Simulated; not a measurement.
All numbers below come from DFT PBE, scalar-relativistic, plane waves, PAW. All cells share a 420 eV cutoff and Γ-centred k meshes spaced at most about 0.3 Å⁻¹ (2π included). No spin polarisation in the final relaxations.

These are static total energies at zero pressure. All come from trial cells, and lower structures may exist.

Question: Order these relaxed structures of BeH₂ by energy, lowest first, with the energy over the lowest of them.
1.

Space group I4/mcm (No. 140). a = 8.702 Å, b = 8.702 Å, c = 7.482 Å, α = 90.00°, β = 90.00°, γ = 90.00°
| atom | site | symmetry | x | y | z |
| --- | --- | --- | --- | --- | --- |
| Be | 16l | ..m | 0.8588 | 0.3588 | 0.1888 |
| H | 16j | .2. | 0.0000 | 0.2983 | 0.2500 |
| H | 8h | m.2m | 0.3618 | 0.8618 | 0.5000 |
| H | 8e | ..2/m | 0.7500 | 0.2500 | 0.2500 |

2.

Space group I-4 (No. 82). a = 8.055 Å, b = 8.055 Å, c = 6.803 Å, α = 90.00°, β = 90.00°, γ = 90.00°
```
atom  site  symmetry       x       y       z
  Be    8g         1  0.1117  0.3111  0.6849
  Be    8g         1  0.1205  0.6603  0.1892
   H    8g         1  0.7098  0.9451  0.2492
   H    8g         1  0.1015  0.2903  0.4778
   H    8g         1  0.1717  0.1583  0.7636
   H    8g         1  0.1687  0.5553  0.3508
```

Answer: 2 (0 meV/atom), 1 (27 meV/atom). Forms: 2 I-4; 1 I4/mcm. Counting H atoms around Be (those within 1.25 times the shortest such distance or 1.15 times the sum of covalent radii): cell 2 has Be 4; cell 1 has Be 4.

With hydrogen, zero-point motion can shift such differences by 10 meV/atom or more. Cells relaxed within their symmetry can be saddle points. The I-4 cell of BeH2 came from shaking the I4/mcm one. The part of the Crystallography Open Database at hand lists BeH2 in space group No. 72, which no cell shown has. Some candidate types were left out of the draw beforehand, so a known form may be missing.

Of two of the runs behind this (PBE cell relaxation; inputs of 24 atoms), the shorter took 19 s of wall time and the longer 1.7 min, on one thread of Arm Neoverse V2. Launch command: `dft run input.yaml --threads 1 --pin off --max-ram 2560MiB --backend cpu --events-out ev --progress --plain --runs-dir out`. The hosts were shared, so the times are rough. The program was a development build.
